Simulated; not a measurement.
# YbMg2Sb2: the cost of one run

Program: an electronic-structure code. Level of theory: reference: DFT r2SCAN, plane waves, PAW, scalar-relativistic, no spin polarisation. These are calculated values, not measurements.

## (1) The structure to begin with

It takes space group P-3m1 (No. 164, trigonal). The conventional cell has a = 4.617 Å, b = 4.617 Å, c = 7.692 Å, α = 90.00°, β = 90.00°, γ = 120.00°. Mg (site symmetry 3m) has 4 Sb at 2.81 to 2.86 Å as nearest neighbours. Sb (site symmetry 3m) is surrounded by 4 Mg at 2.81 to 2.86 Å. Around Yb (site symmetry -3m) lie 6 Sb at 3.32 Å.

Coordinates:

```
Mg Sb Yb
1.0
     9.23376    0.00000    0.00000
    -2.30844    3.99834    0.00000
     0.00000    0.00000    7.69153
Mg Sb Yb
4 4 2
Direct
  0.16665 0.66670 0.62860
  0.66665 0.66670 0.62860
  0.33335 0.33330 0.37140
  0.83335 0.33330 0.37140
  0.16665 0.66670 0.25710
  0.66665 0.66670 0.25710
  0.33335 0.33330 0.74290
  0.83335 0.33330 0.74290
  0.00000 0.00000 0.00000
  0.50000 0.00000 0.00000
```

## (2) Baseline

Contents of input.yaml:

```yaml
crystal:
  lattice:
    - [9.23376093, 0.0, 0.0]
    - [-2.30844023, 3.9983367, 0.0]
    - [0.0, 0.0, 7.69152637]
  atoms:
    - { symbol: Mg, position: [0.16665, 0.6667, 0.6286] }
    - { symbol: Mg, position: [0.66665, 0.6667, 0.6286] }
    - { symbol: Mg, position: [0.33335, 0.3333, 0.3714] }
    - { symbol: Mg, position: [0.83335, 0.3333, 0.3714] }
    - { symbol: Sb, position: [0.16665, 0.6667, 0.2571] }
    - { symbol: Sb, position: [0.66665, 0.6667, 0.2571] }
    - { symbol: Sb, position: [0.33335, 0.3333, 0.7429] }
    - { symbol: Sb, position: [0.83335, 0.3333, 0.7429] }
    - { symbol: Yb, position: [0.0, 0.0, 0.0] }
    - { symbol: Yb, position: [0.5, 0.0, 0.0] }
  symmetry: { tolerance: 0.0003 }
kpoints:
  mp_grid: { grid: [3, 6, 3], shift: [0, 0, 0] }
magnetization:
  spin_polarized: false
scf:
  occupations: { method: gaussian, width: 0.0272 }
hamiltonian:
  pseudopotentials: { kind: paw }
  xc: r2scan
basis:
  ecutwfc: 500
output:
  forces: true
  stress: true
  eigenvalues: true
```

On the command line:

```sh
> dft run input.yaml --threads 1 --pin off --max-ram 2560MiB --backend cpu --events-out ev --progress --plain --runs-dir out
```

Q: Estimate wall time and peak memory on 1 thread of Intel Xeon Platinum 8488C (Sapphire Rapids), shared host.

About 79 s, with a peak of 1.5 GiB.
